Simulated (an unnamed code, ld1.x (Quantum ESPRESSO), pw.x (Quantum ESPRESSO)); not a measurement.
## Equation-of-state test of one TM potential (arsenic)

arsenic, norm-conserving Troullier–Martins (Kleinman–Bylander form), made with ld1.x (Quantum ESPRESSO) 7.5 (PBEsol, scalar-relativistic). Core [Ar] 3d10, reference 4s2 4p3. Waves: 4s (bound): rc 1.45 bohr; 4p (bound): rc 2.10 bohr; 4d channel at 0.35 Ry: rc 1.80 bohr. Local part: all-electron potential smoothed inside 1.85 bohr (lloc = -1). Core correction: none.

Crystal test: fcc As in pw.x 7.5, no spin, 13³ k-points, Fermi–Dirac smearing 0.01 Ry, cutoffs 60/240 Ry. The reference is all-electron LAPW (unnamed code) with the same functional, mesh and smearing; V0 and B0 come from Birch–Murnaghan fits to the pressures at five volumes. Errors are pseudo minus all-electron; Δ is the rms difference of the E(V) curves that follow from these fits, minima aligned, over ±6 % about the mean V0. Mesh and smearing are coarse, so the numbers serve the comparison and aren't converged zero-temperature values; the lattice is a test structure that the element need not adopt.

```json
{"V (Å³/atom)": "17.629", "P all-electron (GPa)": "4.48", "P pseudo (GPa)": "3.80"}
{"V (Å³/atom)": "18.093", "P all-electron (GPa)": "1.84", "P pseudo (GPa)": "1.21"}
{"V (Å³/atom)": "18.557", "P all-electron (GPa)": "-0.48", "P pseudo (GPa)": "-1.07"}
{"V (Å³/atom)": "19.021", "P all-electron (GPa)": "-2.52", "P pseudo (GPa)": "-3.08"}
{"V (Å³/atom)": "19.485", "P all-electron (GPa)": "-4.32", "P pseudo (GPa)": "-4.83"}
```

All-electron: a0 = 4.195 Å (V0 = 18.46 Å³/atom), B0 = 88.9 GPa.

Pseudopotential: mean pressure error (GPa): -0.59; a0 (Å): 4.186; a0 error (%): -0.22; B0 error (%): +0.9; Δ (meV/atom): 2.4.

Question: At the middle volume, how do free energy and pressure move when the wave cutoff is lowered (ecutrho kept at four times it)?

Answer:

| cutoff (Ry) | shift of F (meV/atom) | shift of P (GPa) |
| --- | --- | --- |
| 27 | +341.2 | +0.54 |
| 36 | +116.6 | -2.29 |
| 48 | +9.6 | -0.44 |

The run at the middle volume (84 k-points, 5 iterations) took about 8.6 s on one core of a shared host (Neoverse-V1, 32 threads, 247 GiB, load 24).
